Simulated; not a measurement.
# TiPd₃: settings compared

Launch command:

```bash
dft run input.yaml --threads 1 --pin off --max-ram 2560MiB --backend cpu --events-out ev --progress --plain --runs-dir out
```

The input file (plane waves):

```yaml
crystal:
  lattice:
    - [3.956385, 0.0, 0.0]
    - [0.0, 3.956385, 0.0]
    - [0.0, 0.0, 3.956385]
  atoms:
    - { symbol: Ti, position: [0.0, 0.0, 0.0] }
    - { symbol: Pd, position: [0.0, 0.5, 0.5] }
    - { symbol: Pd, position: [0.5, 0.0, 0.5] }
    - { symbol: Pd, position: [0.5, 0.5, 0.0] }
  symmetry: { tolerance: 0.0003 }
kpoints:
  mp_grid: { grid: [5, 5, 5], shift: [0, 0, 0] }
magnetization:
  spin_polarized: false
scf:
  occupations: { method: fermi_dirac, width: 0.0928 }
hamiltonian:
  pseudopotentials: { kind: paw }
  xc: pbe
  hubbard:
    projectors: all-electron-ortho-atomic
    sites:
      - { species: Pd, l: d, u: 4.39, j: 0.59 }
      - { species: Ti, l: d, u: 2.14, j: 0.48 }
basis:
  ecutwfc: 420
output:
  forces: true
  stress: true
  eigenvalues: true
  write_density: true
  write_potential: true
  elf: true
  volumetric_format: npy
```

Origin of the cell: a known structure type with other elements, at an estimated volume, so it need not be a known compound.

Output of this run (shortened):

```
SCF iter   1: F=—  HF=-23426.969212 eV  Δρ=4.29e-1  dr2=2.04e2
SCF iter   2: F=—  HF=-23427.064979 eV  Δρ=2.43e-1  dr2=4.39e1  defer=1
SCF iter   3: F=—  HF=-23419.573591 eV  Δρ=1.41e-1  dr2=1.67e1  defer=5
SCF iter   4: F=—  HF=-23416.208116 eV  Δρ=3.06e-2  dr2=6.13e-1
SCF iter   5: F=—  HF=-23416.170209 eV  Δρ=8.71e-3  dr2=3.29e-2
SCF iter   6: F=—  HF=-23416.186148 eV  Δρ=9.10e-3  dr2=8.98e-2
SCF iter   7: F=—  HF=-23416.176500 eV  Δρ=2.51e-3  dr2=8.11e-3
SCF iter   8: F=—  HF=-23416.175901 eV  Δρ=1.49e-3  dr2=2.72e-3
SCF iter   9: F=—  HF=-23416.175595 eV  Δρ=2.06e-4  dr2=5.29e-5
SCF iter  10: F=—  HF=-23416.175595 eV  Δρ=4.70e-5  dr2=2.43e-6
SCF iter  11: F=-23416.175595 eV  HF=-23416.175595 eV  Δρ=3.99e-6  dr2=1.41e-8
SCF 1 converged in 11 iterations: F = -23416.175595 eV  dr2 = 1.41e-8
SCF converged after 11 iterations
Free energy (F): -23416.175595 eV
Harris-Foulkes:  -23416.175595 eV  (|F-HF|=1.01e-8)
Internal energy: -23416.119556 eV  (E = F + TS)
E sigma→0 (E₀):  -23416.147575 eV
Entropy (-TS):   -0.056039 eV (-14.010 meV/atom)
Fermi energy:    18.047686 eV
--- Per-component energies (eV) ---
  E_band       = -655.869648
  E_kinetic    = 1817.264750
  E_local      = -6425.270635  (includes V_loc(G=0)·N_el)
  E_nonlocal   = 657.476021
  E_hartree    = 2631.099905
  E_xc         = -605.305307
  E_vxc        = -759.184644  (∫ρ·V_xc dr)
  E_hubbard    = 4.151492  (on-site DFT+U / exact-exchange correction)
  E_vhub       = -48.236533  (the Hubbard potential's part of the band-sum identity)
  E_paw        = -12298.651232  (= ΣΔE_a)
  E_vpaw       = -1160.117629  (= ΣTr[D̂ρ^β])
  E_aug_tail   = 0.000778  (compensation charges beyond the density's cutoff)
  E_ewald      = -9196.885327
  E_smearing   = -0.056039  (= −TS)
  Σ components = -23416.175595   (vs F -23416.175595, Δ=0.00e0)
--- DFT+U+J on-site energies (Liechtenstein; fll double counting; per corrected site; eV) ---
  site 0 (l=d): U=2.1400  J=0.4800  Tr N=2.6939  E_int=6.243889  E_dc=4.658095  E_U=1.585793
[… 4 lines left out …]
  atom   1  Ti    -0.000000     0.000000     0.000000
  atom   2  Pd     0.000000    -0.000000    -0.000000
  atom   3  Pd     0.000000    -0.000000    -0.000000
  atom   4  Pd     0.000000     0.000000    -0.000000
  max |Σ_I F_I| component: 0.0 eV/Å
--- Stress (GPa, compression-positive) ---
       -0.539019       0.000000      -0.000000
        0.000000      -0.539019       0.000000
        0.000000       0.000000      -0.539019
  P = ⅓ Tr σ = -0.5390 GPa (-5.390 kbar)
Occupation matrices written to <dir>
```

The same input was run again with these changes:

1. `accuracy` default → high
2. `crystal.symmetry` { tolerance: 0.0003 } → { detect: false }
3. `hamiltonian.hubbard` { projectors: all-electron-ortho-atomic, sites: [{ species: Pd, l: d, u: 4.39, j: 0.59 }, { species: Ti, l: d, u: 2.14, j: 0.48 }] } → { sites: [{ species: Ti, l: d, u_eff: 1.0 }], double_counting: amf }; `basis.ecutwfc` 420 → "400 eV"
4. `hamiltonian.xc` pbe → revpbe

```json
{"run": "base", "end": "converged", "SCF iterations": "11", "P (GPa)": "-0.54", "max force component (eV/Å)": "0.000", "moment (μB)": "–", "ΔE(σ→0) (meV/atom)": "0"}
{"run": "1", "end": "converged", "SCF iterations": "13", "P (GPa)": "-0.54", "max force component (eV/Å)": "0.000", "moment (μB)": "–", "ΔE(σ→0) (meV/atom)": "0.00"}
{"run": "2", "end": "converged", "SCF iterations": "12", "P (GPa)": "-0.54", "max force component (eV/Å)": "0.000", "moment (μB)": "–", "ΔE(σ→0) (meV/atom)": "0.00"}
{"run": "3", "end": "converged", "SCF iterations": "12", "P (GPa)": "-3.92", "max force component (eV/Å)": "0.000", "moment (μB)": "–", "ΔE(σ→0) (meV/atom)": "–"}
{"run": "4", "end": "converged", "SCF iterations": "11", "P (GPa)": "2.49", "max force component (eV/Å)": "0.000", "moment (μB)": "–", "ΔE(σ→0) (meV/atom)": "–"}
```

Energies are compared only where functional, datasets, charge and starting cell are the same.

Caveats of the base run: no moments, though an odd count or open d shells may carry them; the k mesh is coarse if the cell is a metal.

Run 3: the cutoff lies below the datasets' advice.
Run 4: forces of this functional can be a tenth off on datasets made under PBE.

Time of the base run: 3.4 s on 1 thread of Arm Neoverse V2, with other jobs on the host, peak memory 0.32 GiB, from the program's own first density.
